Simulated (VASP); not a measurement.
HWCl6:

```
H W Cl
1.0
     4.38875    2.53384    2.79307
    -4.38875    2.53384    2.79307
     0.00000   -5.06769    2.79307
H W Cl
1 1 6
Cartesian
  0.0000 0.0000 4.1896
  0.0000 0.0000 0.0000
  2.8495 -1.6451 4.2407
  -2.8495 -1.6451 4.2407
  0.0000 -3.2903 4.1385
  2.8495 1.6451 4.1385
  -2.8495 1.6451 4.1385
  0.0000 3.2903 4.2407
```

The cell was built by a generator and needn't be a form met in nature.

- Program: VASP 6.6.1
- Task: relaxation of cell and atoms
- Functional: PBE
- Potentials or basis: VASP PAW PBE potentials, release 64 (H, W_sv, Cl)
- Cutoff: 520 eV
- k mesh: 3 × 3 × 3
- Occupations: gaussian, width 0.15 eV
- Spin: no spin polarisation

At the start: pressure 8.4 GPa; volume 23.30 Å³/atom.

**Question.** Where does the relaxation end?

**Answer.** Over 15 steps the energy falls by 89.8 meV/atom and the volume is 30.94 Å³/atom (+32.8 %); space group R-3m (No. 166, to 0.05 Å).

Step by step:
| step | energy change (eV) | largest force (eV/Å) | pressure (GPa) | volume (Å³) |
| --- | --- | --- | --- | --- |
| 1 | 0.0000 | 1.6544 | 8.42 | 186.36 |
| 2 | 0.2818 | 2.0537 | -6.24 | 221.36 |
| 3 | -0.4941 | 0.4401 | 0.19 | 200.33 |
| 4 | -0.4946 | 0.4160 | 0.33 | 199.95 |
| 5 | -0.4946 | 0.3913 | 0.46 | 199.67 |
| 6 | -0.5585 | 0.2836 | 0.47 | 202.31 |
| 7 | -0.6054 | 0.2279 | 0.52 | 207.05 |
| 8 | -0.6349 | 0.2065 | 0.33 | 211.11 |
| 9 | -0.6911 | 0.1435 | -0.01 | 223.62 |
| 10 | -0.7020 | 0.1107 | -0.17 | 250.10 |
| 11 | -0.7093 | 0.0781 | -0.10 | 242.85 |
| 12 | -0.7115 | 0.2316 | 0.53 | 248.09 |
| 13 | -0.7158 | 0.0889 | 0.22 | 245.67 |
| 14 | -0.7034 | 0.2825 | -0.83 | 252.27 |
| 15 | -0.7181 | 0.0327 | -0.10 | 247.51 |

Final structure:
```xyz
8
Lattice="4.9403 2.8523 2.9274 -4.9403 2.8523 2.9274 0.0000 -5.7046 2.9274" Properties=species:S:1:pos:R:3 pbc="T T T"
H     0.0000    0.0000    4.3911
W     0.0000    0.0000    0.0000
Cl    3.3102   -1.9112    4.5223
Cl   -3.3102   -1.9112    4.5223
Cl    0.0000   -3.8223    4.2599
Cl    3.3102    1.9112    4.2599
Cl   -3.3102    1.9112    4.2599
Cl    0.0000    3.8223    4.5223
```

Caveat: the k mesh is coarse (spacing up to 0.37 Å⁻¹), so the values aren't converged; the volume moved by over 15 % at a fixed basis, so the end points are rough; an odd number of electrons without spin polarisation forces a metal; a magnetic or distorted state may lie lower; the relaxation stopped at a loose force limit of 0.08 eV/Å, so its end isn't a converged minimum.

Time and hardware: the PBE cell relaxation behind this (8 atoms in its input) took 4 min (wall time) on one MPI rank of Intel Xeon Platinum 8375C (Ice Lake). Launch command: `mpirun -np 1 vasp_std > vasp.out`. The host was shared with other jobs.
